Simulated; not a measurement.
# HfTe2: the cost of one run

Computed with an electronic-structure code (DFT PBE, scalar-relativistic, plane waves, PAW, unless a step's input says otherwise).

## 1. The system as given

Symmetry: P-3m1, No. 164, trigonal system. Conventional cell: a = 3.992 Å, b = 3.992 Å, c = 7.032 Å, α = 90.00°, β = 90.00°, γ = 120.00°. Hf (site symmetry -3m) has 6 Te at 2.89 Å as nearest neighbours. Te (site symmetry 3m) has 3 Hf at 2.89 Å as nearest neighbours.

Coordinates:

```
Hf Te
1.0
     3.99240    0.00000    0.00000
    -1.99620    3.45752    0.00000
     0.00000    0.00000    7.03236
Hf Te
1 2
Cartesian
  0.0000 0.0000 0.0000
  0.0000 2.3050 1.7391
  1.9962 1.1525 5.2933
```

The start is a polymorph listed in a database, not an invented cell.

## 2. The guess as it stands, on a coarse mesh

input.yaml

```yaml
crystal:
  lattice:
    - [3.99240019, 0.0, 0.0]
    - [-1.99620009, 3.45751998, 0.0]
    - [0.0, 0.0, 7.03236294]
  atoms:
    - { symbol: Hf, position: [0.0, 0.0, 0.0] }
    - { symbol: Te, position: [0.33333333, 0.66666667, 0.24730065] }
    - { symbol: Te, position: [0.66666667, 0.33333333, 0.75269935] }
basis:
  ecutwfc: 420
kpoints:
  mp_grid: { grid: [6, 6, 4] }
hamiltonian:
  xc: pbe
scf:
  occupations: { method: gaussian, width: 0.1 }
  lower_state_search: "off"
output:
  forces: true
  stress: true
  eigenvalues: true
```

The run is started by

```sh
$ dft run input.yaml --threads 1 --pin off --max-ram 2560MiB --backend cpu --events-out ev --progress --plain --runs-dir out
```

Q: Estimate wall time and peak memory on 1 thread of AMD EPYC 9R45 (Zen 5), shared host.

About 1.7 s, with a peak of 0.43 GiB.
